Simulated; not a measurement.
**Order or clustering in the alloy of Ge and Sn, share of Sn 0.188**

Calculated with an electronic-structure code (density functional theory, PAW, plane waves); no spin–orbit coupling unless a column names it. Diamond supercells of 64 atoms, Sn12Ge52, each with another arrangement on the 64 mixed sites. Volume and atoms (shape held) were relaxed with PBEsol at the single k point (¼, ¼, ¼) without its symmetry partners. A random alloy has 0.305 of its neighbour pairs on the mixed sites unlike.

```csv
cell,made as,"unlike share, first neighbours",second neighbours
A,random,0.250,0.302
B,random,0.297,0.307
C,clustered,0.188,0.286
D,quasirandom,0.312,0.302
E,unlike neighbours preferred,0.375,0.266
```

Task: Which arrangement is likely lowest, and does the alloy prefer like or unlike neighbours?

Result: PBEsol: E.

```json
{"cell": "A", "PBEsol (meV per atom above the lowest)": "12.5", "volume per atom (Å³)": "24.91"}
{"cell": "B", "PBEsol (meV per atom above the lowest)": "5.0", "volume per atom (Å³)": "24.88"}
{"cell": "C", "PBEsol (meV per atom above the lowest)": "22.3", "volume per atom (Å³)": "24.93"}
{"cell": "D", "PBEsol (meV per atom above the lowest)": "8.8", "volume per atom (Å³)": "24.91"}
{"cell": "E", "PBEsol (meV per atom above the lowest)": "0.0", "volume per atom (Å³)": "24.89"}
```

By PBEsol the spread is 1.43 eV for the cell, 119 meV per atom of the rarer kind; kT is 26 meV at 300 K and 86 meV at 1000 K. The PBEsol energy falls as the share of unlike first neighbours grows (correlation -0.96), so within this cell unlike neighbours are preferred.

One sample of each arrangement in one small cell. Such cells bear on short-range order within one coherent crystal, not on whether the alloy separates into two; ordered cells could also gain by a change of shape or angles that was held.

Run times: 5 timed runs behind this (inputs of 64 atoms) took 6.6 to 14 s of wall time each (median 9.3 s), on one NVIDIA GB200 or GB300 GPU, with 8 threads of Arm Neoverse V2. Launch command of the longest: `dft run in.yaml --threads 8 --pin off --max-ram 118750MiB --runs-dir r --events-out ev --progress --plain --backend cuda --devices 0,`. The hosts were shared with other jobs. The program was a development build.
